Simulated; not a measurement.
**Ru, A15: geometry optimisation**

Computed with DFT, PBE, plane waves (420 eV) with PAW, scalar-relativistic.

k-point mesh 6×6×6, Fermi-Dirac smearing 0.1 eV, no spin polarisation. Cell and atoms relax.

Starting structure:

```
Ru
1.0
     4.76864    0.00000    0.00000
     0.00000    4.76864    0.00000
     0.00000    0.00000    4.76864
Ru
8
Direct
  0.00000 0.00000 0.00000
  0.50000 0.50000 0.50000
  0.25000 0.00000 0.50000
  0.75000 0.00000 0.50000
  0.50000 0.25000 0.00000
  0.50000 0.75000 0.00000
  0.00000 0.50000 0.25000
  0.00000 0.50000 0.75000
```

**Question.** What cell does the relaxation end in?

**Answer.** Pm-3n with a = 4.846 Å; 14.23 Å³ per atom against 13.55 at the start (5.0 %).

**Question.** How much energy does the relaxation gain?

**Answer.** 30.9 meV per atom.

Run time: the PBE relaxation behind this (8 atoms in its input) took 36 s of wall time on 2 threads (processor not recorded). The program was a development build.
